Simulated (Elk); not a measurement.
## A metal with nuclear charge 75.40 (Re–Os)

Fractional nuclear charges stand for the mean of neighbouring elements (the virtual-crystal approximation); no such atom exists.

Elk 11.2.3 (with local patches), all-electron APW+lo, PBEsol, scalar-relativistic bands, R·Kmax = 7.5, lmax = 8, energies extrapolated to zero smearing, Fermi–Dirac smearing of 0.082 eV, spheres of 2.40 bohr, meshes bcc 17×17×17, fcc 17×17×17, hcp 16×16×9; all structures at 14.69 Å³/atom, hcp at c/a = 1.62. For eight real non-magnetic metals such differences agreed with a second LAPW code within 2 meV/atom on the same meshes, but the meshes themselves leave up to 10 meV/atom. N(EF) comes from the interpolated density of states. The volume was set, not relaxed.

```csv
structure,"E − E(bcc, no spin) (meV/atom)","N(EF), interpolated DOS (states/eV/atom)"
bcc,0.0,1.25
fcc,?,1.06
hcp,-649.4,?
```

(1) What belongs in the row "hcp", column "N(EF), interpolated DOS (states/eV/atom)"?

(2) Fill in "E − E(bcc, no spin) (meV/atom)" for the row "fcc".

Answers

(1) 0.71.

(2) -497.2.

Timing: 3 timed runs behind this took 46 s to 1.9 min of wall time each, on one thread of Arm Neoverse N1. Launch command: `OMP_NUM_THREADS=1 elk`. The hosts were shared with other jobs, which can slow a run.
